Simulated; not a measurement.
Theory: DFT PBE, scalar-relativistic, plane waves, PAW. All cells share a 420 eV cutoff and Γ-centred k meshes spaced at most about 0.3 Å⁻¹ (about 0.25 or finer for metals, 2π included). No spin polarisation.

These are static total energies at zero pressure.

Two relaxed structures of Nb2Te6Mo:

A.

```xyz
9
Lattice="6.2677 0.0000 0.0000 -3.1339 5.4280 0.0000 0.0000 0.0000 7.8394" Properties=species:S:1:pos:R:3 pbc="T T T"
Nb    0.0000    3.6187    0.0000
Nb    3.1339    1.8093    0.0000
Te    4.2052    0.0000    5.9892
Te    1.0312    1.7861    5.9892
Te   -2.1026    3.6418    5.9892
Te    2.0625    0.0000    1.8502
Te   -1.0312    1.7861    1.8502
Te    2.1026    3.6418    1.8502
Mo    0.0000    0.0000    0.0000
```

B.

```xyz
9
Lattice="6.2959 0.0000 0.0000 -3.1479 5.4524 0.0000 0.0000 0.0000 8.3585" Properties=species:S:1:pos:R:3 pbc="T T T"
Nb    0.0000    3.6349    0.0000
Nb    3.1479    1.8175    0.0000
Te    2.0589    0.0000    6.5179
Te   -1.0295    1.7831    6.5179
Te    2.1185    3.6693    6.5179
Te    2.0589    0.0000    1.8406
Te   -1.0295    1.7831    1.8406
Te    2.1185    3.6693    1.8406
Mo    0.0000    0.0000    0.0000
```

Question: Which form is favoured at zero pressure, and by what margin per atom?

Answer: B is lower, by 41 meV/atom. A has space group P-31m (No. 162), 29.6 Å³/atom and no gap on its mesh; B has space group P-62m (No. 189), 31.9 Å³/atom and no gap. Counting Te atoms around Mo and Nb (those within 1.25 times the shortest such distance or 1.15 times the sum of covalent radii, 1.27 where that leaves under three), A and B both have Nb 6, Mo 6. Both come from invented guesses.

No dispersion correction is applied, so the spacing and binding between layers, chains or molecules are poorly described (P-31m, P-62m), and this can change margins and order among such cells. These runs have no spin–orbit coupling, which can matter for Te. Cells relaxed within their symmetry can be saddle points.
